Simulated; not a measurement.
## Notes on LuCr₂Si₂

```yaml
crystal:
  lattice:
    - [0.00000, 4.02480, 0.00000]
    - [4.02480, 0.00000, 0.00000]
    - [2.01240, 2.01240, -4.84768]
  atoms:
    - { symbol: Cr, position: [0.75000, 0.25000, 0.50000] }
    - { symbol: Cr, position: [0.25000, 0.75000, 0.50000] }
    - { symbol: Si, position: [0.37500, 0.37500, 0.25000] }
    - { symbol: Si, position: [0.62500, 0.62500, 0.75000] }
    - { symbol: Lu, position: [0.00000, 0.00000, 0.00000] }
```

The numbers come from plane-wave PAW DFT: PBE, no spin polarisation, 420 eV, 9×9×9 Γ-centred k points, fermi-dirac occupations (width 0.0785 eV). Nothing was relaxed.

Charges: Bader charges in e: Lu +1.57, Cr +0.23, Si -1.01. In the mean Lu gives up most and Si takes most.
Electronic structure: It is a metal, with about 6.4 states/eV a cell as the mean within 0.25 eV of the Fermi level, mostly Cr d (83 %).
Formation energy: -0.29 eV an atom against the elements' usual phases (free molecules for gases, crystals otherwise, with no correction for O₂ or N₂), so it is bound against them; other compounds may still compete. Relaxing would lower it.
Forces: The largest is on Si4 (and as large on other atoms): 0.62 eV/Å, components (0.00, 0.00, -0.62). It makes 121° with the line to a nearest neighbour, Cr1 at 2.35 Å.

Origin: a known structure type with other elements, at an estimated volume, so it need not be a known compound. Caveats: no spin polarisation, so a magnetic state may lie lower.

Cost: the run behind this (5 atoms in its input) took 69 s of wall time on one thread (processor not recorded). The program was a development build.
